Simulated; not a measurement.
input.yaml

```yaml
crystal:
  lattice:
    - [0.0, 3.3230904857, 3.3230904857]
    - [3.3230904857, 0.0, 3.3230904857]
    - [3.3230904857, 3.3230904857, 0.0]
  atoms:
    - { symbol: Sb, position: [0.125, 0.125, 0.125] }
    - { symbol: Sb, position: [0.875, 0.875, 0.875] }
hamiltonian:
  xc: revpbe
  pseudopotentials:
    kind: paw
    paw:
      Sb: "pseudopotentials/Sb.paw"
basis:
  ecutwfc: 420
  fft_grid_basis: typed
kpoints:
  mp_grid: { grid: [8, 8, 8], shift: [0, 0, 0] }
magnetization:
  spin_polarized: false
scf:
  occupations: { method: fermi_dirac, width: 0.1 }
relax:
  max_steps: 60
  f_tol: 0.01
  cell: {}
```

Output

```
Engine: dft, x86_64-unknown-linux-gnu
Pseudopotentials: kind: paw
Pseudopotential: Sb, paw, valence charge 15, recommended cutoff 420 eV (normal) 
Functional definition: revPBE
  parameter kappa = 1.245
  parameter beta = 0.06672455060314922
  exchange = pbe_x(kappa = kappa, mu = beta*pi^2/3)
  correlation = pbe_c(beta = beta)
Crystal: 2 atoms, lattice volume = 73.393 Å³
Basis set: ecut = 420 eV, 1459 PW (Γ), exchange–correlation on 64×64×64 points (8 copies of the dense FFT grid, shifted against one another)
Bands: 19, of which v1, the nominal top of the filled ones, is band 15 counted from 1 (14 counted from 0)
Symmetry: 48 space group operations
Space group: Fd-3m (ITA 227), of the structure as read, at distance tolerance 4.2e-5 Å
k-points: 29 of 512
Non-local potential: Sb, projectors of the file, l = 0: 2, l = 1: 2, l = 2: 2, l = 3: 2
PAW form: soft (Blöchl's): semilocal exchange-correlation on the pseudo side does not see the compensation charge
PAW frozen core: Sb, regenerated for the run's functional, and the local potential with it (the file was generated under x = pbe(κ = 0.804, μ = 0.2195149727645171), c = pbe(β = 0.06672455060314922))
PAW one-centre angular grid: Sb, 590 points (default); XC on 64 Gauss nodes
Initial density: superposition of atomic densities (neutral atoms: chi_scale 0, normalization atom), corrected by the library's trained network
Initial wavefunctions: pseudopotential atomic-orbital guess
Functional: x = revpbe(κ = 1.245, μ = 0.2195149727645171), c = pbe(β = 0.06672455060314922)
SCF iter   1: F=—  HF=-12980.542801 eV  |F-HF|=—  |Δ(HF+E_count)|=         —  Δρ=1.62e-3  dr2=1.55e-3  ethr=1.77e-3  ⟨swp⟩=6.4  Hψ=2911  notcnv=0
SCF iter   2: F=—  HF=-12980.542796 eV  |F-HF|=—  |Δ(HF+E_count)|=   5.40e-6  Δρ=1.12e-3  dr2=5.78e-4  ethr=5.17e-6  ⟨swp⟩=2.0  Hψ=1249  notcnv=0
SCF iter   3: F=—  HF=-12980.542516 eV  |F-HF|=—  |Δ(HF+E_count)|=   2.80e-4  Δρ=2.13e-4  dr2=8.80e-5  ethr=1.93e-6  ⟨swp⟩=2.0  Hψ=993  notcnv=0
SCF iter   4: F=—  HF=-12980.542585 eV  |F-HF|=—  |Δ(HF+E_count)|=   6.87e-5  Δρ=1.27e-4  dr2=1.20e-5  ethr=2.93e-7  ⟨swp⟩=2.0  Hψ=707  notcnv=0
SCF iter   5: F=—  HF=-12980.542584 eV  |F-HF|=—  |Δ(HF+E_count)|=   1.07e-6  Δρ=1.20e-5  dr2=1.94e-7  ethr=4.00e-8  ⟨swp⟩=2.0  Hψ=994  notcnv=0
SCF iter   6: F=-12980.542584 eV  HF=-12980.542584 eV  |F-HF|=1.35e-8  |Δ(HF+E_count)|=   3.27e-7  Δρ=2.40e-6  dr2=2.30e-9  ethr=3.33e-10  ⟨swp⟩=5.1  Hψ=1928  notcnv=0
SCF 1 converged in 6 iterations: F = -12980.542584 eV  dr2 = 2.30e-9
relax step   1: F+E_penalty+E_count = -12980.54258428 eV  Δ(F+E_penalty+E_count) = +0.000e0 eV  max|allowed force component| = 3.701e-17 eV/Å  Δτ_max = 0.0000 Å  P = +7.440 GPa  Ω = 73.393 Å³  (6 SCF iters, dr2 threshold 1.00e-7 eV, accepted)
...
Initial wavefunctions: pseudopotential atomic-orbital guess (no wavefunctions were taken with the density)
iter 1 solved again at ethr=2.60e-7 eV; its pass at ethr=3.10e-3 eV (dr2=7.79e-5 eV) is discarded
SCF iter   1: F=—  HF=-12980.831851 eV  |F-HF|=—  |Δ(HF+E_count)|=         —  Δρ=7.39e-5  dr2=4.43e-7  ethr=2.60e-7  ⟨swp⟩=3.1  Hψ=4264  notcnv=0
SCF iter   2: F=—  HF=-12980.831866 eV  |F-HF|=—  |Δ(HF+E_count)|=   1.45e-5  Δρ=6.11e-6  dr2=1.40e-8  ethr=1.48e-9  ⟨swp⟩=2.2  Hψ=1013  notcnv=0
SCF iter   3: F=—  HF=-12980.831866 eV  |F-HF|=—  |Δ(HF+E_count)|=   7.73e-8  Δρ=1.32e-6  dr2=2.59e-9  ethr=4.67e-11  ⟨swp⟩=2.0  Hψ=1007  notcnv=0
SCF iter   4: F=—  HF=-12980.831866 eV  |F-HF|=—  |Δ(HF+E_count)|=  4.57e-10  Δρ=7.99e-7  dr2=4.33e-10  ethr=8.62e-12  ⟨swp⟩=2.0  Hψ=993  notcnv=0
SCF iter   5: F=—  HF=-12980.831866 eV  |F-HF|=—  |Δ(HF+E_count)|=  2.36e-11  Δρ=1.46e-7  dr2=4.24e-11  ethr=1.44e-12  ⟨swp⟩=2.0  Hψ=992  notcnv=0
SCF iter   6: F=-12980.831866 eV  HF=-12980.831866 eV  |F-HF|=3.64e-12  |Δ(HF+E_count)|=  3.27e-11  Δρ=1.44e-8  dr2=3.38e-13  ethr=1.00e-12  ⟨swp⟩=6.3  Hψ=2368  notcnv=0
SCF 5 converged in 6 iterations: F = -12980.831866 eV  dr2 = 3.38e-13
relax step   5: F+E_penalty+E_count = -12980.83186563 eV  Δ(F+E_penalty+E_count) = -1.977e-3 eV  max|allowed force component| = 3.423e-16 eV/Å  Δτ_max = 0.0000 Å  P = +0.032 GPa  Ω = 87.753 Å³  stress off target by 3.19e-2 GPa  SCF on the basis re-selected at this cell (its energy is not comparable with the rows above)  (6 SCF iters)
basis re-selected at this cell: Δ(F+E_penalty+E_count) = -1.977e-3 eV, ΔP = +0.022 GPa vs the last step (what re-selecting the basis moved, of the pressure what is left beyond the Pulay correction that the steps carried, after the strain that the cell walked since its last selection, with what the two solves' SCF thresholds leave and, on support functions, any second-order correction that the steps lacked; it is no measure of the basis error at this ecutwfc). The dense FFT grid was sized anew with the basis: this SCF ran on 36×36×36 points, the steps before it on 32×32×32, so part of this shift can come from that change (see relax.cell in the input reference). This SCF's stress stands 3.19e-2 GPa from its target on what of the cell is left free (relax.cell.stress_tol is 5.00e-2 GPa) and its largest allowed force component is 3.42e-16 eV/Å (relax.f_tol is 1.00e-2 eV/Å): within both
SCF converged after 6 iterations
Free energy (F): -12980.831866 eV
Harris-Foulkes:  -12980.831866 eV  (|F-HF|=3.64e-12)
Internal energy: -12980.781877 eV  (E = F + TS)
E sigma→0 (E₀):  -12980.806871 eV
Entropy (-TS):   -0.049988 eV (-24.994 meV/atom)
Fermi energy:    5.689150 eV
--- Per-component energies (eV) ---
  E_band       = -461.955133
  E_kinetic    = 410.759035
  E_local      = -3985.447455  (includes V_loc(G=0)·N_el)
  E_nonlocal   = 722.119780
  E_hartree    = 1782.841091
  E_xc         = -275.429944
  E_vxc        = -189.609948  (∫ρ·V_xc dr)
  E_paw        = -9161.471551  (= ΣΔE_a)
  E_vpaw       = -985.458762  (= ΣTr[D̂ρ^β])
  E_aug_tail   = -0.000003  (compensation charges beyond the density's cutoff)
  E_ewald      = -2474.139008
  E_core_change = -0.013823  (= ΣΔE_core)
  E_smearing   = -0.049988  (= −TS)
  E_closure    = -0.000000  (closes the sum)
  Σ components = -12980.831866   (vs F -12980.831866, Δ=0.00e0)
--- Forces (eV/Å), atoms counted from 1 ---
  atom   1  Sb    -0.00000000    -0.00000000    -0.00000000
  atom   2  Sb     0.00000000     0.00000000     0.00000000
  max |Σ_I F_I| component: 2.96e-16 eV/Å
--- Stress (GPa, compression-positive) ---
        0.031939      -0.000000      -0.000000
       -0.000000       0.031939      -0.000000
       -0.000000      -0.000000       0.031939
  P = ⅓ Tr σ = 0.0319 GPa (0.319 kbar)
--- Relaxed structure (4 steps of the walk, 4 accepted, 1 SCFs on fresh bases) ---
  F+E_penalty+E_count = -12980.83186563 eV   max|allowed force component| = 3.423e-16 eV/Å   (the final SCF, on the basis selected at the relaxed cell)
  cell:  # Å, volume = 87.7532 Å³
    - [2.385271032899248e-33, 3.5270443411897254, 3.5270443411897254]
    - [3.5270443411897254, 7.138297757334667e-33, 3.5270443411897254]
    - [3.5270443411897254, 3.5270443411897254, 5.111295070498389e-33]
  atoms:
    - { symbol: Sb, position: [0.125, 0.125, 0.125] }
    - { symbol: Sb, position: [0.8750000000000001, 0.8750000000000001, 0.8750000000000001] }
```

The revPBE relaxation behind this (2 atoms in its input) took 2.7 s (wall time) on 2 threads (processor not recorded). The program was a development build.
